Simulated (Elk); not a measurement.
## A metal with nuclear charge 13.00 (Al)

Elk 11.2.3 (with local patches), all-electron APW+lo, PBE, scalar-relativistic bands, R·Kmax = 7.5, lmax = 8, energies extrapolated to zero smearing, Fermi–Dirac smearing of 0.082 eV, spheres of 2.49 bohr, meshes bcc 17×17×17, fcc 16×16×16, hcp 15×15×8; all structures at 16.48 Å³/atom, hcp at c/a = 1.62. For eight real non-magnetic metals such differences agreed with a second LAPW code within 2 meV/atom on the same meshes, but the meshes themselves leave up to 10 meV/atom. N(EF) comes from the interpolated density of states. The volume was set, not relaxed.

Task: Which structure is lowest at this volume?

Result: fcc, 37 meV/atom below hcp:

```
structure  E − E(bcc, no spin) (meV/atom)  N(EF), interpolated DOS (states/eV/atom)
      bcc                             0.0                                      0.42
      fcc                          -106.0                                      0.35
      hcp                           -69.3                                      0.41
```

Cost: 3 timed runs behind this took 9.3 to 22 s of wall time each, on one thread of Arm Neoverse V1. Launch command: `OMP_NUM_THREADS=1 elk`. The hosts were shared with other jobs, which can slow a run.
